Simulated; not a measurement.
# ZnSnN2: the band gap up the ladder of functionals

One table from this session's results is given with a row withheld; the runs are named, their logs left out.

The runs shown are made with an electronic-structure code. PAW datasets, plane waves. Simulation only: spin-unpolarised, and no claim that this is the phase found in nature.

## The system as given

The cell was relaxed beforehand with r2SCAN.

It is orthorhombic, Pmc2_1 (No. 26); conventional cell a = 3.375 Å, b = 5.821 Å, c = 5.472 Å, 13.44 Å³ an atom. Near Zn stand 4 N at 2.03–2.05 Å; near Sn stand 4 N at 2.07–2.08 Å; near N stand 2 Zn at 2.03–2.05 Å and 2 Sn at 2.07 Å; near N stand 2 Zn at 2.05 Å and 2 Sn at 2.07–2.08 Å.

Coordinates:

Space group Pmc2_1 (No. 26). a = 3.375 Å, b = 5.821 Å, c = 5.472 Å, α = 90.00°, β = 90.00°, γ = 90.00°
```json
{"atom": "Zn", "site": "2a", "symmetry": "m..", "x": "0.0000", "y": "0.3322", "z": "0.0017"}
{"atom": "Sn", "site": "2b", "symmetry": "m..", "x": "0.5000", "y": "0.8277", "z": "0.0002"}
{"atom": "N", "site": "2a", "symmetry": "m..", "x": "0.0000", "y": "0.3388", "z": "0.6269"}
{"atom": "N", "site": "2b", "symmetry": "m..", "x": "0.5000", "y": "0.8341", "z": "0.6213"}
```

Set-up of the first run:

Contents of input.yaml:

```yaml
crystal:
  lattice:
    - [3.3752452019, 0.0, 0.0]
    - [0.0, 5.8213987119, 0.0]
    - [0.0, 0.0, 5.4717000804]
  atoms:
    - { symbol: Zn, position: [0.0, 0.3321901761, 0.0016935857] }
    - { symbol: Sn, position: [0.5, 0.8276750528, 0.0001901542] }
    - { symbol: Sn, position: [0.5, 0.1723249472, 0.5001901542] }
    - { symbol: Zn, position: [0.0, 0.6678098239, 0.5016935857] }
    - { symbol: "N", position: [0.0, 0.3388203188, 0.6268511289] }
    - { symbol: "N", position: [0.5, 0.8341375547, 0.6212651312] }
    - { symbol: "N", position: [0.5, 0.1658624453, 0.1212651312] }
    - { symbol: "N", position: [0.0, 0.6611796812, 0.1268511289] }
kpoints:
  mp_grid: { grid: [8, 4, 6] }
  band_path:
    path:
      - [[0.0, 0.0, 0.0], [0.5, -1.117059121052e-33, -5.738607537936e-18], [0.5, 0.5, -5.738607537936e-18], [1.880800198448e-50, 0.5, -4.95289147871e-34], [0.0, 0.0, 0.0], [4.855933934645e-35, 9.24543791374e-50, 0.5], [0.5, -1.117059121052e-33, 0.5], [0.5, 0.5, 0.5], [4.855933934645e-35, 0.5, 0.5], [4.855933934645e-35, 9.24543791374e-50, 0.5]]
      - [[0.5, -1.117059121052e-33, -5.738607537936e-18], [0.5, -1.117059121052e-33, 0.5]]
      - [[1.880800198448e-50, 0.5, -4.95289147871e-34], [4.855933934645e-35, 0.5, 0.5]]
      - [[0.5, 0.5, -5.738607537936e-18], [0.5, 0.5, 0.5]]
    npoints: 10
hamiltonian:
  xc: pbe
scf:
  occupations: { method: fermi_dirac, width: 0.02 }
  n_extra_bands: 6
output:
  forces: true
  stress: true
  eigenvalues: true
```

Launch:

```bash
dft run input.yaml --threads 2 --pin off --max-ram 18432MiB --backend cpu --events-out ev --progress --plain --runs-dir out
```

Steps of the session up to this table: PBE band path; r2SCAN at the same geometry; HSE06 at the same geometry; Single point with PBE+SOC; PBE0.

One table of the session follows, with a row left open; its other results are not shown here.

```
  level  gap (eV)
    PBE      0.17
 r2SCAN      0.47
  HSE06      1.30
PBE+SOC      0.17
   PBE0         ?
```

**Question.** Estimate the row for PBE0.

**Answer.** gap (eV): 1.94. In the column «gap (eV)» it is the highest.

Meshes: PBE 8×4×6, r2SCAN 8×4×6, HSE06 4×4×4, PBE+SOC 8×4×6, PBE0 4×4×4

PBE reaches 13 % of the HSE06 value, and r2SCAN 36 %. PBE0 lies 0.64 eV above HSE06, which differs from it by screening the long-range exchange.

Caveats from the session: Warnings in the runs' records: stress scf threshold loose, stress exchange threshold loose.

Timing: 5 timed runs behind this (inputs of 8 atoms) needed 5.7 to 54 s of wall time each (median 28 s), on 2 threads of AMD EPYC 7R13 (Zen 3), plus one NVIDIA H100 GPU for 3 of the runs. For example: PBE band structure, 20 s on 2 threads; r2SCAN single point, 28 s on 2 threads; HSE06 single point, 50 s on one NVIDIA H100 GPU, with 2 threads; PBE0 single point, 54 s on one NVIDIA H100 GPU, with 2 threads. Each time covers all that its run computed. The hosts were shared with other jobs. The program was a development build.
